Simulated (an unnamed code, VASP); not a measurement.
## One calculation of InPd, two programs

```xyz
8
Lattice="5.0188 0.0000 0.0000 0.0000 4.0921 0.0000 0.0000 0.0000 7.6086" Properties=species:S:1:pos:R:3 pbc="T T T"
In    1.2547    2.0460    1.3796
In    3.7641    2.0460    6.2290
In    1.2547    0.0000    5.7770
In    3.7641    0.0000    1.8316
Pd    1.2547    0.0000    3.1833
Pd    3.7641    0.0000    4.4253
Pd    0.0000    2.0460    3.8043
Pd    2.5094    2.0460    3.8043
```

The cell was built by a generator and needn't be a form met in nature.

Alike in both runs: task single point; functional PBE; k mesh 4 × 5 × 3; occupations fermi-dirac, width 0.0548 eV; no spin polarisation.

```csv
,VASP,unnamed code
version,VASP 6.6.1,unnamed code
potentials or method,"VASP PAW PBE potentials, release 64 (In_d, Pd)",PAW plane waves
plane-wave cutoff (eV),520,420
valence electrons in the cell,92,124
```

VASP gave:

| Property | Result |
| --- | --- |
| gap on the k mesh at the Fermi level (eV) | none |
| pressure (GPa) | 23.0 |
| largest component of the traceless stress (GPa) | 9.49 |
| rms of the force components (eV/Å) | 1.132 |

**Question.** Which values does the unnamed code return?

**Answer.** gap on the k mesh at the Fermi level (eV): none; pressure (GPa): 23.1; largest component of the traceless stress (GPa): 9.68; rms of the force components (eV/Å): 1.132.

A gap of «none» marks a metal or a gap that the smearing closes. The functional is the same, so the differences come from potentials, cutoffs and numerics. The two sets of potentials don't hold the same shells in valence.

Caveats: so large a pressure means that the cell lies far from this level's equilibrium, or that cutoff or potentials fall short (VASP); forces of over 1 eV/Å show positions far from the minimum, so gaps and moduli don't describe the material at rest.
